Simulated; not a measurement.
Theory: DFT PBE, scalar-relativistic, plane waves, PAW. Settings: cutoff 420 eV, Γ-centred meshes spaced at most about 0.3 Å⁻¹, and about 0.25 Å⁻¹ or finer for metals (2π included), Gaussian smearing. No spin polarisation in the final relaxations.

These are static total energies at zero pressure. All come from trial cells, and lower structures may exist.

Problem. Order these relaxed structures of ZnSe2 by energy, lowest first, with the energy over the lowest of them.
A.

```xyz
6
Lattice="5.1714 0.0000 0.0000 0.0000 6.4020 0.0000 0.0000 0.0000 4.0119" Properties=species:S:1:pos:R:3 pbc="T T T"
Zn    0.0000    0.0000    0.0000
Zn    2.5857    3.2010    2.0059
Se    0.9737    2.4993    0.0000
Se    1.6121    5.7003    2.0059
Se    4.1978    3.9027    0.0000
Se    3.5594    0.7017    2.0059
```

B.

```xyz
6
Lattice="6.0436 0.0000 0.0000 0.0000 6.0436 0.0000 0.0000 0.0000 3.8567" Properties=species:S:1:pos:R:3 pbc="T T T"
Zn    0.0000    0.0000    0.0000
Zn    3.0218    3.0218    1.9283
Se    1.9049    1.9049    0.0000
Se    4.1387    4.1387    0.0000
Se    4.9267    1.1169    1.9283
Se    1.1169    4.9267    1.9283
```

C.

```xyz
3
Lattice="4.1567 0.0000 0.0000 0.0000 4.1567 0.0000 0.0000 0.0000 3.8083" Properties=species:S:1:pos:R:3 pbc="T T T"
Zn    0.0000    0.0000    0.0000
Se    2.0784    0.0000    1.9041
Se    0.0000    2.0784    1.9041
```

D.

```xyz
3
Lattice="1.8659 1.0773 5.1798 -1.8659 1.0773 5.1798 0.0000 -2.1545 5.1798" Properties=species:S:1:pos:R:3 pbc="T T T"
Zn    0.0000    0.0000    7.7696
Se    0.0000    0.0000    4.0445
Se    0.0000    0.0000   11.4948
```

Solution. A (0 meV/atom), D (261 meV/atom), C (360 meV/atom), B (386 meV/atom). Forms: A marcasite type, Pnnm; D cadmium chloride type, R-3m; C P4/mmm; B rutile type, P4_2/mnm. Counting Se atoms around Zn (those within 1.25 times the shortest such distance or 1.15 times the sum of covalent radii): A has Zn 6; D has Zn 6; C has Zn 8; B has Zn 6. A holds Se–Se pairs (shortest 2.40 Å) (bonds between like non-metal atoms; other contacts aren't counted).

No dispersion correction is applied, so the spacing and binding between layers, chains or molecules are poorly described (R-3m), and this can change margins and order among such cells. A magnetic state wasn't ruled out in cells without spin, among them R-3m, P4_2/mnm. Cells relaxed within their symmetry can be saddle points. Some candidate types were left out of the draw beforehand, so a known form may be missing.

Run times: 4 of the runs behind this (PBE cell relaxation; inputs of 3 to 6 atoms) needed 61 s to 5.7 min of wall time each, on one thread of Intel Xeon at 2.7 GHz. Launch command: `dft run input.yaml --threads 1 --pin off --max-ram 2560MiB --backend cpu --events-out ev --progress --plain --runs-dir out`. The hosts were shared, so the times are rough. The program was a development build.
